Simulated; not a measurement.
The cell is GaBAs₂ as one 4-atom ordering (R3m) on the zincblende lattice; cell and atoms were relaxed with r2SCAN. It is trigonal, R3m (No. 160); a = 3.695 Å, c = 18.390 Å in the conventional setting, 18.12 Å³ an atom. Around B lie 4 As at 2.07–2.23 Å; around Ga lie 4 As at 2.35–2.44 Å; around As lie 3 B at 2.23 Å and 1 Ga at 2.44 Å; around As lie 1 B at 2.07 Å and 3 Ga at 2.35 Å.

```cif
data_structure
_symmetry_space_group_name_H-M 'P 1'
_symmetry_Int_Tables_number 1
_cell_length_a 6.4905
_cell_length_b 6.4905
_cell_length_c 6.4905
_cell_angle_alpha 33.076
_cell_angle_beta 33.076
_cell_angle_gamma 33.076
_cell_volume 72.48
loop_
_atom_site_label
_atom_site_type_symbol
_atom_site_fract_x
_atom_site_fract_y
_atom_site_fract_z
_atom_site_occupancy
B1 B 0.99812 0.99812 0.99812 1
Ga1 Ga 0.49930 0.49930 0.49930 1
As1 As 0.36688 0.36688 0.36688 1
As2 As 0.88570 0.88570 0.88570 1
```

3 runs of the program on this cell differ in the functional (and in the settings that go with it). Levels are in eV from each run's valence top; v1 is the last filled band, c1 the first empty one.

Run A, mean stress -0.2 GPa (compression positive):
```
point     v2     v1    c1    c2
    Γ   0.00   0.00  1.72  3.28
    T  -0.54  -0.54  1.88  4.07
   H₂  -3.94  -3.16  3.16  3.34
```

Run B, mean stress 0.0 GPa (compression positive):
```
point     v2     v1    c1    c2
    Γ   0.00   0.00  0.61  2.14
    T  -0.52  -0.52  0.74  3.03
   H₂  -3.71  -3.00  2.08  2.29
```

Run C, mean stress 0.0 GPa (compression positive):
```
point     v2     v1    c1    c2
    Γ   0.00   0.00  1.08  2.64
    T  -0.52  -0.52  1.23  3.42
   H₂  -3.88  -3.12  2.50  2.67
```

Q: Match the runs to r2SCAN, HSE06, PBE0.

A: A is PBE0, B is r2SCAN, C is HSE06. In order of the gap: r2SCAN 0.61, HSE06 1.08, PBE0 1.72 eV.

These are computed values for a spin-unpolarised cell that may be hypothetical; none is a measurement.

The runs are scalar-relativistic, without spin-orbit coupling.

The stress of a hybrid is loosely converged in these runs.

Wall time of the runs with 4 atoms in the input: PBE band structure, 9.1 s; r2SCAN single point, 16 s; PBE relaxation, 44 s; r2SCAN relaxation, 70 s; PBE0 single point, 4.7 min; HSE06 single point, 4.8 min. They ran on 2 threads of Arm Neoverse V2. Launch command: `dft run input.yaml --threads 2 --pin off --max-ram 2211MiB --backend cpu --events-out ev --progress --plain --runs-dir out`. The times give a sense of scale, and aren't a controlled comparison. The hosts were shared, and the program was a development build.
